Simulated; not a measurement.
## An added Sn started as a split pair with a Sn atom in chalcopyrite ZnSnP2, 65 atoms, charge +1

All numbers come from an electronic-structure code (PAW, plane waves, no spin–orbit coupling) at the single k point (¼, ¼, ¼) without its symmetry partners. The atoms were relaxed with PBEsol in a fixed cell; other functionals are single points on those atoms unless said otherwise. The valence top and gap of the host come from its small cell on a dense mesh, with the band extrema sought between the mesh points, lined up by the mean potential, PBEsol gap 0.80 eV, r²SCAN gap 1.29 eV. The charge correction uses an assumed dielectric constant of 10.

Relaxed structure:

```
Zn Sn P
1.0
    11.24383   -0.00024   -0.00005
    -0.00024   11.24383   -0.00005
    -0.00005   -0.00005   11.28096
Zn Sn P
16 17 32
Cartesian
  11.2368 11.2423 0.0223
  11.2389 5.6229 11.2391
  5.6282 11.2410 0.0214
  5.6327 5.6277 0.0070
  0.0345 2.7763 2.8470
  11.2259 8.4568 2.8483
  5.6514 2.7763 2.7772
  5.6171 8.4923 2.7661
  2.8393 11.2060 8.5132
  2.7728 5.6621 8.5290
  8.4195 0.0227 8.4894
  8.4767 5.5601 8.5130
  2.6357 2.5984 5.7788
  2.7887 8.4609 5.6902
  8.4487 2.8208 5.6792
  8.5259 8.5205 5.7584
  11.2187 11.2297 5.6543
  0.0222 5.6349 5.6784
  5.6502 11.2428 5.6866
  4.4977 4.4667 4.9416
  2.8045 11.2423 2.8418
  2.7283 5.6700 2.7097
  8.4569 0.0133 2.8521
  8.5808 5.6059 2.7137
  2.8258 2.7994 0.0145
  2.8106 8.4533 0.0217
  8.4509 2.8029 0.0295
  8.4413 8.4558 0.0130
  11.2343 2.8181 8.5246
  0.0222 8.4427 8.5086
  5.6367 2.7770 8.5379
  5.6123 8.4746 8.5288
  6.5615 6.6136 4.9401
  1.2791 1.3892 1.4184
  1.1817 7.0811 1.3572
  6.9148 1.3756 1.4156
  6.9203 7.0164 1.4120
  1.4427 1.2882 7.1734
  1.5506 7.0465 7.0902
  7.1735 1.4295 7.0788
  7.2548 7.1092 7.2670
  4.3511 4.2297 1.4145
  4.3471 9.8764 1.4154
  10.0882 4.1685 1.3693
  9.9746 9.8511 1.4397
  4.2160 1.5284 4.2855
  4.1116 7.2425 4.1728
  9.8439 1.5622 4.2700
  9.8435 7.1653 4.2740
  1.4278 4.0836 4.2576
  1.3987 9.7016 4.2536
  7.1472 4.0818 4.1621
  7.0430 9.6987 4.2583
  4.2236 1.2315 9.9175
  4.2102 6.9007 9.9033
  9.8262 1.2614 9.8975
  9.8294 6.9046 9.8798
  3.8805 4.0158 7.3131
  4.0912 9.8346 7.0668
  9.7256 4.2076 7.0672
  9.7390 9.8780 7.1271
  1.4131 4.3493 9.9135
  1.4120 9.9850 9.9127
  7.0453 4.3442 9.9144
  7.0394 10.0057 9.9107
```

Chemical potentials μ are those of reference phases of the elements at zero temperature by the same functional (the usual solids, diamond for C, grey Sn, and the molecules H2, N2, O2, F2, Cl2, Br2 and S8).

```csv
functional,E(defect) − E(host) − Σ nμ + q·E_VBM (eV),monopole (eV),alignment (eV),formation energy at E_F = VBM (eV),moment (μB),"wall time, shared host"
PBEsol,2.99,0.18,0.14,3.31,1.0,19 s on NVIDIA H100 (relaxation)
```

Question: Estimate the formation energy and moment that r²SCAN gives on these atoms.

Answer: 4.16 eV at E_F = VBM (3.84 eV before the monopole term 0.18 eV and the alignment 0.14 eV), moment 1.0 μB.

r²SCAN one-electron levels near the gap (the ten most localised at most), from the host's valence top, not corrected for the charge's images:

```csv
level (eV),spin,filling,atoms sharing it,element of the atom with most weight
-0.21,up,1.00,40.1,spread
-0.13,up,1.00,48.4,spread
-0.12,down,1.00,48.3,spread
-0.08,up,1.00,32.6,spread
0.02,down,1.00,18.6,P
0.36,up,1.00,18.0,Sn
0.72,down,0.00,16.3,Sn
1.51,up,0.00,30.3,spread
1.57,down,0.00,34.6,spread
1.59,up,0.00,35.0,spread
```

All elements are taken at their own reference at once; growth conditions shift these energies, within the limits that competing phases set.

One k point and a cell of this size can leave errors of several tenths of an eV in such numbers.
